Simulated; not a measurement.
Theory: DFT PBE, scalar-relativistic, plane waves, PAW. All cells share a 420 eV cutoff and Γ-centred k meshes spaced about 0.3 Å⁻¹ or finer (0.25 for metals, 2π included). No spin polarisation.

This relaxed Ca5SnN cell comes from a structure search over trial cells.

```xyz
7
Lattice="6.2663 -2.4959 0.0000 6.2663 2.4959 0.0000 -4.1135 0.0000 7.1313" Properties=species:S:1:pos:R:3 pbc="T T T"
Ca    0.2467    0.0000    1.9422
Ca    1.3128    0.0000    6.1135
Ca    7.6499    0.0000    3.9321
Ca    9.0994    0.0000    0.3936
Ca    3.7510    0.0000    3.6766
Sn   -2.4118    0.0000    5.9776
N     1.5037    0.0000    3.8154
```

Problem. Does it survive phonon and random-displacement tests?

Solution. As far as tested, yes. The phonons at Γ show no imaginary mode. (Phonon run: 8×8×6 k mesh, Gaussian smearing of 0.10 eV.) After random moves of the atoms it relaxes back. Other q points weren't tested. The optical modes at Γ run from 51 to 467 cm⁻¹. Ca on its first site is surrounded by 1 N at 2.26 Å, 2 Ca at 3.39 Å and 1 Sn at 3.42 Å; Ca on its second site is surrounded by 1 N at 2.31 Å, 3 Ca at 3.32–3.45 Å, 3 Sn at 3.56–3.73 Å and 5 Ca at 3.87–4.02 Å; around Sn lie 9 Ca at 3.15–3.73 Å and 2 N at 4.05 Å; N has 3 Ca at 2.25–2.31 Å, 2 Ca at 2.50 Å and 2 Sn at 4.05 Å; 3 more sites not described.

The cell is a metal run without spin; a magnetic state may lie lower. Phonons of metals hang on the k mesh and the smearing.

Wall time of the runs, where recorded: PBE cell relaxation (7 atoms), 7.2 min on one thread; PBE phonon run, 18 min on 3 threads. They ran on Intel Xeon at 2.7 GHz. Launch command of the longer: `dft run input.yaml --threads 3 --pin off --max-ram 7680MiB --backend cpu --events-out ev --progress --plain --runs-dir out`. This isn't a like-for-like benchmark. The hosts were shared with other jobs. The program was a development build.
